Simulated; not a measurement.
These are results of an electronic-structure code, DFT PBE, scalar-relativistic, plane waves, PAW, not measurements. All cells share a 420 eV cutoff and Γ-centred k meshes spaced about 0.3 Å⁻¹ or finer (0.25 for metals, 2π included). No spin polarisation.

These relaxed cells of Cu3Mo2 both derive from the bcc lattice, more or less distorted, and differ in how Cu and Mo are arranged on its sites.

Cell 1.

```cif
data_structure
_symmetry_space_group_name_H-M 'Cmme'
_symmetry_Int_Tables_number 67
_cell_length_a 3.1911
_cell_length_b 4.1976
_cell_length_c 20.5492
_cell_angle_alpha 90.000
_cell_angle_beta 90.000
_cell_angle_gamma 90.000
_cell_volume 275.26
loop_
_atom_site_label
_atom_site_type_symbol
_atom_site_symmetry_multiplicity
_atom_site_Wyckoff_symbol
_atom_site_fract_x
_atom_site_fract_y
_atom_site_fract_z
_atom_site_occupancy
Cu1 Cu 4 g 0.50000 0.25000 0.04587 1
Cu2 Cu 4 g 0.50000 0.75000 0.13772 1
Cu3 Cu 4 g 0.50000 0.25000 0.23037 1
Mo1 Mo 4 g 0.50000 0.25000 0.44417 1
Mo2 Mo 4 g 0.50000 0.75000 0.33357 1
```

Cell 2.

```cif
data_structure
_symmetry_space_group_name_H-M 'I4/mmm'
_symmetry_Int_Tables_number 139
_cell_length_a 3.1698
_cell_length_b 3.1698
_cell_length_c 13.8691
_cell_angle_alpha 90.000
_cell_angle_beta 90.000
_cell_angle_gamma 90.000
_cell_volume 139.36
loop_
_atom_site_label
_atom_site_type_symbol
_atom_site_symmetry_multiplicity
_atom_site_Wyckoff_symbol
_atom_site_fract_x
_atom_site_fract_y
_atom_site_fract_z
_atom_site_occupancy
Cu1 Cu 4 e 0.50000 0.50000 0.08952 1
Cu2 Cu 2 a 0.00000 0.00000 0.00000 1
Mo1 Mo 4 e 0.00000 0.00000 0.20275 1
```

Task: Which ordering is lower in energy, and by how much?

Result: Cell 1 (Cmme) is lower; cell 2 (I4/mmm) lies 130 meV/atom higher. Cell 1, 13.8 Å³/atom, no gap on its mesh: Cu on its first site has 4 Cu at 2.47 Å, 4 Cu at 2.64 Å, 4 Cu at 2.82 Å and 2 Cu at 3.19 Å; around Cu on its second site lie 4 Cu at 2.47–2.48 Å, 4 Cu at 2.64 Å, 4 Cu at 2.82–2.83 Å and 2 Cu at 3.19 Å; Cu on its third site has 2 Cu at 2.48 Å, 4 Cu at 2.64 Å, 2 Mo at 2.65 Å, 2 Cu at 2.83 Å, 2 Mo at 2.98 Å and 2 Cu at 3.19 Å; Mo on its first site is surrounded by 8 Mo at 2.64–2.79 Å and 6 Mo at 3.09–3.19 Å; 1 more site not described. Cell 2, 13.9 Å³/atom, no gap on its mesh: Cu on a site of symmetry 4mm is surrounded by 5 Cu at 2.48–2.56 Å, 5 Mo at 2.74–2.88 Å and 4 Cu at 3.17 Å; around Cu on a site of symmetry 4/mmm lie 8 Cu at 2.56 Å, 2 Mo at 2.81 Å and 4 Cu at 3.17 Å; Mo is surrounded by 4 Mo at 2.60 Å, 6 Cu at 2.74–2.88 Å and 4 Mo at 3.17 Å.

Trial moments fell under 0.15 μB along the way in I4/mmm; another start might hold them. With atoms moved at random, cell 1 came back. Cell 2 had no clear such test and can be a saddle point. Other orderings may lie lower.

Wall time of the runs, where recorded: PBE single point (5 atoms), 42 s; PBE cell relaxation (2 runs, 5 to 10 atoms), 3.6 to 8.6 min each. They ran on one thread of Intel Xeon Platinum 8259CL (Skylake/Cascade Lake). Launch command: `dft run input.yaml --threads 1 --pin off --max-ram 2560MiB --backend cpu --events-out ev --progress --plain --runs-dir out`. This isn't a like-for-like benchmark. The hosts were shared, and the program was a development build.
